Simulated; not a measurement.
Relaxed bulk SrPb, space group Cmcm (No. 63):

```yaml
crystal:
  lattice:
    - [2.56354, -6.20857, 0.00000]
    - [2.56354, 6.20857, 0.00000]
    - [0.00000, 0.00000, 4.69860]
  atoms:
    - { symbol: Sr, position: [0.86650, 0.13350, 0.25000] }
    - { symbol: Sr, position: [0.13350, 0.86650, 0.75000] }
    - { symbol: Pb, position: [0.58482, 0.41518, 0.25000] }
    - { symbol: Pb, position: [0.41518, 0.58482, 0.75000] }
```

Miller indices refer to the conventional cell of Cmcm (No. 63), a = 5.127 Å, b = 12.417 Å, c = 4.699 Å, α = 90.00°, β = 90.00°, γ = 90.00°.

The (010) slab of 8 planes, 9.5 Å thick with 15 Å of vacuum as cut; outer planes Sr (top) and Sr (bottom).

Theory: DFT PBE, scalar-relativistic, plane waves, PAW. Settings: cutoff 420 eV, Γ-centred mesh 8×7×1 on the computed 8-atom cell, Gaussian smearing of 0.10 eV; no spin polarisation. The cell repeats along c with a dipole correction in the vacuum.

The slab's inner planes relax by over 3 % too, so it holds no bulk-like region.

With the atoms at the bulk's places:

```
Surface energy (mean of both faces) : 0.32 J/m²
Work function                       : 2.22 eV
```

(1) What changes when all atoms relax?

With no bulk-like middle, the error of these values can't be bounded. Other terminations of this plane can be more stable.

Spin-orbit coupling is left out, which matters for the bands of heavy elements. The CrB structure is a prototype's; whether SrPb takes it wasn't checked.

## Answers

(1) The energy falls by 0.015 J/m² a face, and the largest move is 0.13 Å.

```json
{
 "Surface energy (mean of both faces)": "0.31 J/m²",
 "Work function": "2.33 eV"
}
```

```tsv
plane (bottom to top)	atoms	spacing to next, bulk (Å)	relaxed (Å)	change (%)
1	Sr	0.604	0.418	-30.8
2	Pb	2.106	2.143	+1.7
3	Pb	0.604	0.634	+5.0
4	Sr	2.893	2.867	-0.9
5	Sr	0.604	0.634	+5.0
6	Pb	2.106	2.143	+1.7
7	Pb	0.604	0.418	-30.8
8	Sr
```

γ = (E_slab − N·E_bulk)/2A = 0.924 eV / (2 × 24.09 Å²) = 19.2 meV/Å² = 0.31 J/m², with N = 8 atoms. The top two spacings change in opposite senses (-30.8 and +1.7 %).

Wall times, where recorded: PBE single point (2 runs, 4 to 8 atoms), 15 to 48 s each; PBE cell relaxation (4 atoms), 2.1 min; PBE relaxation (8 atoms), 3.2 min. They ran on 2 threads of Arm Neoverse V2. Launch command: `dft run input.yaml --threads 2 --pin off --max-ram 5632MiB --backend cpu --events-out ev --progress --plain --runs-dir out`. Each time covers all that its run computed. The hosts were shared, and the program was a development build.
